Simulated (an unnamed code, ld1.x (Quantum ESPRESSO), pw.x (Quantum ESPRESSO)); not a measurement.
## Equation-of-state test of one ultrasoft potential (lead)

Pb (Z = 82), ultrasoft, made with ld1.x (Quantum ESPRESSO) 7.5 (PBE, scalar-relativistic). Core [Xe] 4f14 5d10, reference 6s2 6p2. Waves: 6s (bound): rcut 1.70, rcutus 2.25 bohr; 6s channel at -0.25 Ry: rcut 1.70, rcutus 2.25 bohr; 6p (bound): rcut 2.35, rcutus 2.85 bohr; 6p channel at 2.1 Ry: rcut 2.35, rcutus 2.85 bohr. Local part: all-electron potential smoothed inside 2.25 bohr (lloc = -2). Core correction: Bessel-smoothed model core inside 1.10 bohr. Augmentation charge: PSQ, radius 1.95 bohr.

Atomic tests: cutoffs needed: 6 Ry and 8 Ry (the cutoffs (Ry, on a coarse ladder) from which the occupation-weighted sum of valence levels, in a spherical-Bessel basis at the reference potential, stays within 10 and 1 mRy of its value at 400 Ry); ghost test: no extra level below or beside the all-electron valence levels (s, p, d, f tested) (spherical-Bessel basis up to 400 Ry, 20 bohr box); largest excitation error: -704 meV (all-electron minus pseudo) for 6s1 6p0, out of 7 test configurations.

Crystal test: bcc Pb in pw.x 7.5, no spin, 12³ k-points, Fermi–Dirac smearing 0.01 Ry, cutoffs 40/320 Ry. The reference is all-electron LAPW (unnamed code) with the same functional, mesh and smearing; V0 and B0 come from Birch–Murnaghan fits to the pressures at five volumes. Errors are pseudo minus all-electron; Δ is the rms difference of the E(V) curves that follow from these fits, minima aligned, over ±6 % about the mean V0. Mesh and smearing are coarse, so the numbers serve the comparison and aren't converged zero-temperature values; the lattice is a test structure that the element need not adopt.

```csv
V (Å³/atom),P all-electron (GPa),P pseudo (GPa)
30.435,2.24,-12.94
31.236,1.06,-12.68
32.037,0.03,-12.42
32.838,-0.86,-12.17
33.639,-1.64,-11.92
```

All-electron: a0 = 4.003 Å (V0 = 32.06 Å³/atom), B0 = 38.1 GPa.

Pseudopotential: mean pressure error (GPa): -12.59. The pressure does not cross zero within the volumes sampled, so no fit is given. This is a poor potential for the solid. The pseudo pressure rises with volume over the whole range, a mechanical instability.

At the middle volume, how do free energy and pressure move when the wave cutoff is lowered (ecutrho held at 320 Ry)?

| cutoff (Ry) | shift of F (meV/atom) | shift of P (GPa) |
| --- | --- | --- |
| 18 | +1.4 | -0.00 |
| 24 | +0.8 | -0.01 |
| 32 | +0.1 | +0.00 |

Input at the middle volume:

```
&control
  calculation='scf', prefix='x', pseudo_dir='./', outdir='./tmp', tstress=.true., disk_io='none'
/
&system
  ibrav=0, nat=1, ntyp=1, ecutwfc=40, ecutrho=320, nbnd=9,
  occupations='smearing', smearing='fd', degauss=0.01
/
&electrons
  conv_thr=1e-09, mixing_beta=0.4, electron_maxstep=70
/
ATOMIC_SPECIES
Pb 1.0 Pb.UPF
CELL_PARAMETERS angstrom
  -2.00077054 2.00077054 2.00077054
  2.00077054 -2.00077054 2.00077054
  2.00077054 2.00077054 -2.00077054
ATOMIC_POSITIONS crystal
Pb 0.0000 0.0000 0.0000
K_POINTS automatic
12 12 12 0 0 0
```

```bash
pw.x < Pb.scf.in > Pb.scf.out
```

Lines of the output:

```
Message from routine setup:
     using ibrav=0 with symmetry is DISCOURAGED, use correct ibrav instead
     lattice parameter (alat)  =       6.5487  a.u.
     unit-cell volume          =     216.1964 (a.u.)^3
     number of electrons       =         4.00
     number of Kohn-Sham states=            9
     kinetic-energy cutoff     =      40.0000  Ry
     charge density cutoff     =     320.0000  Ry
     scf convergence threshold =      1.0E-09
     Exchange-correlation= PBE
     number of k points=    72  Fermi-Dirac smearing, width (Ry)=  0.0100
     iteration #  1     ecut=    40.00 Ry     beta= 0.40
     total energy              =     -67.22565211 Ry
     estimated scf accuracy    <       0.00281337 Ry
     iteration #  2     ecut=    40.00 Ry     beta= 0.40
     total energy              =     -67.22536764 Ry
     estimated scf accuracy    <       0.00079748 Ry
     iteration #  3     ecut=    40.00 Ry     beta= 0.40
     total energy              =     -67.22543497 Ry
     estimated scf accuracy    <       0.00000153 Ry
     iteration #  4     ecut=    40.00 Ry     beta= 0.40
     total energy              =     -67.22543566 Ry
     estimated scf accuracy    <       0.00000008 Ry
     iteration #  5     ecut=    40.00 Ry     beta= 0.40
     total energy              =     -67.22543566 Ry
     estimated scf accuracy    <          4.8E-09 Ry
     iteration #  6     ecut=    40.00 Ry     beta= 0.40
     the Fermi energy is     4.5926 ev
!    total energy              =     -67.22543566 Ry
     estimated scf accuracy    <          9.3E-12 Ry
     smearing contrib. (-TS)   =      -0.00334208 Ry
     The total energy is F=E-TS. E is the sum of the following terms:
     one-electron contribution =       3.27433020 Ry
     hartree contribution      =       0.09332173 Ry
     xc contribution           =     -62.88951455 Ry
     ewald contribution        =      -7.70023096 Ry
     convergence has been achieved in   6 iterations
          total   stress  (Ry/bohr**3)                   (kbar)     P=     -124.17
     Message from routine punch:
     Nothing written, as per user request (disk_io='none')
```

The run at the middle volume (72 k-points, 6 iterations) took about 6.2 s on one core of a shared host (Neoverse-V2, 96 threads, 742 GiB, load 50).
